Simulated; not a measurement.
Theory: DFT PBE, scalar-relativistic, plane waves, PAW. Cutoff 420 eV, Γ-centred meshes of about 0.25 Å⁻¹ or finer for metals and 0.3 Å⁻¹ for insulators (2π included), Gaussian smearing. Collinear spin where magnetic atoms keep a moment.

Temperature and zero-point effects are left out.

Compare these two cells of Li₂NiCl₄, each relaxed at this level.

A. (ferromagnetic moments up to 1.4 μB) Space group P3m1 (No. 156), trigonal, a = 3.833 Å, c = 12.504 Å. Around Li on its first site lie 3 Cl at 2.33 Å and 1 Cl at 2.49 Å; Li on its second site is surrounded by 3 Cl at 2.34 Å; Ni is surrounded by 1 Cl at 2.15 Å and 3 Cl at 2.31 Å; Cl on its first site has 3 Ni at 2.31 Å; Cl on its second site is surrounded by 1 Ni at 2.15 Å; 2 more sites not described.

B. (ferromagnetic moments up to 1.5 μB) Space group Cmmm (No. 65), orthorhombic, a = 7.323 Å, b = 10.269 Å, c = 3.563 Å. Li is surrounded by 6 Cl at 2.56–2.57 Å; Ni has 6 Cl at 2.42 Å; Cl on a site of symmetry 2mm has 2 Ni at 2.42 Å and 2 Li at 2.57 Å; Cl on a site of symmetry m2m has 1 Ni at 2.42 Å and 4 Li at 2.56 Å.

Question: Which form is favoured at zero pressure, and by what margin per atom?

Answer: B is lower, by 153 meV/atom. A has space group P3m1 (No. 156), 22.7 Å³/atom and no gap on its mesh; B has space group Cmmm (No. 65), 19.1 Å³/atom and a gap of 1.26 eV. Counting Cl atoms around Li and Ni (those within 1.25 times the shortest such distance or 1.15 times the sum of covalent radii, 1.27 where that leaves under three; a slash parts the counts of unlike sites), A has Li 3/4, Ni 4 and B has Li 6, Ni 6. Both come from trial cells of a structure search.

Weakly bound directions are ill-defined at this level, which has no dispersion term (P3m1), and this can change margins and order among such cells. Kohn–Sham gaps at this level usually fall short of measured ones. No Hubbard U is applied to the open shell of Ni. The magnetic state reached may not be the lowest. In such compounds a missing gap is often an artefact of a semilocal functional without U, since the open shell pins the Fermi level. With atoms moved at random, B came back. A had no clear such test and can be a saddle point. Some candidate types were left out of the draw beforehand, so a known form may be missing.

Wall-clock times, where recorded: PBE cell relaxation (2 runs, 7 atoms), 1.7 to 2.1 min each on one thread; PBE phonon run, 11 min on 3 threads. They ran on Intel Xeon 6975P-C (Granite Rapids). Launch command of the longest: `dft run input.yaml --threads 3 --pin off --max-ram 7680MiB --backend cpu --events-out ev --progress --plain --runs-dir out`. This isn't a like-for-like benchmark. The hosts were shared with other jobs. The program was a development build.
